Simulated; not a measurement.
## Relaxing magnesium (bcc)

Theory: DFT, PBE, plane waves (420 eV) with PAW, scalar-relativistic.

k-point mesh 12×12×12, Fermi-Dirac smearing 0.1 eV, no spin polarisation. Cell and atoms relax.

Starting structure:

```yaml
crystal:
  lattice:
    - [-1.7976546712, 1.7976546712, 1.7976546712]
    - [1.7976546712, -1.7976546712, 1.7976546712]
    - [1.7976546712, 1.7976546712, -1.7976546712]
  atoms:
    - { symbol: Mg, position: [0.0, 0.0, 0.0] }
hamiltonian:
  xc: pbe
  pseudopotentials:
    kind: paw
    paw:
      Mg: "pseudopotentials/Mg.paw"
basis:
  ecutwfc: 420
  fft_grid_basis: typed
kpoints:
  mp_grid: { grid: [12, 12, 12], shift: [0, 0, 0] }
magnetization:
  spin_polarized: false
scf:
  occupations: { method: fermi_dirac, width: 0.1 }
relax:
  max_steps: 60
  f_tol: 0.01
  cell: {}
```

Question: What cell does the relaxation end in?

Answer: Im-3m with a = 3.579 Å; 22.93 Å³ per atom against 23.24 at the start (-1.3 %).

Question: How much energy does the relaxation gain?

Answer: 0.4 meV per atom.

Run time: the PBE relaxation behind this needed 5 s (wall time) on one thread of Intel Xeon Platinum 8259CL (Skylake/Cascade Lake). The command was `dft run input.yaml --threads 1 --pin off --max-ram 3584MiB --backend cpu --events-out ev --progress --plain --runs-dir out`. The host was shared, and the program was a development build.
